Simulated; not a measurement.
## Structure optimisation: strontium, simple cubic

The calculation used DFT, revPBE, plane waves (420 eV) with PAW, scalar-relativistic. (PAW data from PBE, frozen cores regenerated.)

k-point mesh 8×8×8, Fermi-Dirac smearing 0.1 eV, no spin polarisation. Cell and atoms relax.

Starting structure:

```yaml
crystal:
  lattice:
    - [3.9327266275, 0.0, 0.0]
    - [0.0, 3.9327266275, 0.0]
    - [0.0, 0.0, 3.9327266275]
  atoms:
    - { symbol: Sr, position: [0.0, 0.0, 0.0] }
hamiltonian:
  xc: revpbe
  pseudopotentials:
    kind: paw
    paw:
      Sr: "pseudopotentials/Sr.paw"
basis:
  ecutwfc: 420
  fft_grid_basis: typed
kpoints:
  mp_grid: { grid: [8, 8, 8], shift: [0, 0, 0] }
magnetization:
  spin_polarized: false
scf:
  occupations: { method: fermi_dirac, width: 0.1 }
relax:
  max_steps: 60
  f_tol: 0.01
  cell: {}
```

**Question.** The pressure at the start is 0.1 GPa. By how much does the volume change?

**Answer.** From 60.82 to 61.44 Å³ per atom, 1.0 %. The final cell has a = 3.946 Å.

**Question.** How much energy does the relaxation gain?

**Answer.** 0.1 meV per atom.

Cost: the revPBE relaxation behind this took 2.6 s (wall time) on 2 threads (processor not recorded). The program was a development build.
